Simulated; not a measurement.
Theory: DFT PBE, scalar-relativistic, plane waves, PAW. Each cell gets a short relaxation within its symmetry: 420 eV, a coarse mesh through Γ, smearing of 0.2 eV, at most 16 steps to 0.08 eV/Å and 0.8 GPa. No spin polarisation. Energies are free energies per atom, good to about 0.1 eV/atom between metallic cells, end volumes are rough, and groups of ends are read at 0.1 Å.

Two unrelaxed guesses for SiB₆:

Cell 1.

```
Si B
1.0
     0.00000    3.30661    3.30661
     3.30661    0.00000    3.30661
     3.30661    3.30661    0.00000
Si B
1 6
Direct
  0.00000 0.00000 0.00000
  0.33919 0.66081 0.66081
  0.66081 0.33919 0.33919
  0.66081 0.33919 0.66081
  0.33919 0.66081 0.33919
  0.66081 0.66081 0.33919
  0.33919 0.33919 0.66081
```

Cell 2.

```
Si B
1.0
     2.09574    1.20998    3.81718
    -2.09574    1.20998    3.81718
     0.00000   -2.41995    3.81718
Si B
1 6
Direct
  0.00000 0.00000 0.00000
  0.61791 0.23109 0.91394
  0.23109 0.91394 0.61791
  0.91394 0.61791 0.23109
  0.38209 0.76891 0.08606
  0.76891 0.08606 0.38209
  0.08606 0.38209 0.76891
```

Task: Which is lower as given, and which after relaxing?

Result: As given, cell 1 is lower by 2.89 eV/atom. Relaxed, both reach the same group and a like arrangement, but the cells still differ (a = 6.636 Å against a = 4.666 Å, c = 11.606 Å), so at the screen's loose tolerances they are two strained forms of one type, 0.00 eV/atom apart, too close to order. Cell 1 goes from Fm-3m at 10.3 Å³/atom to Fm-3m at 10.4 Å³/atom and gains 0.56 eV/atom. Cell 2 goes from R-3 at 8.3 Å³/atom to Fm-3m at 10.4 Å³/atom and gains 3.45 eV/atom. The closest pair in cell 1 goes from B–B at 1.50 Å to B–B at 1.71 Å. The closest pair in cell 2 goes from Si–B at 1.57 Å to B–B at 1.70 Å. At the end, in cell 1: Si has 6 B at 2.11 Å; B is surrounded by 4 B at 1.71 Å and 1 Si at 2.11 Å. The lowest end among all the guesses of this search lies 0.26 eV/atom under the better of the two.

Of two of the runs behind this (PBE cell relaxation; inputs of 7 atoms), the shorter took 7 s of wall time and the longer 20 s, on one thread of Intel Xeon at 2.7 GHz. Launch command: `dft run input.yaml --threads 1 --pin off --max-ram 2560MiB --backend cpu --events-out ev --progress --plain --runs-dir out`. The hosts were shared with other jobs. The program was a development build.
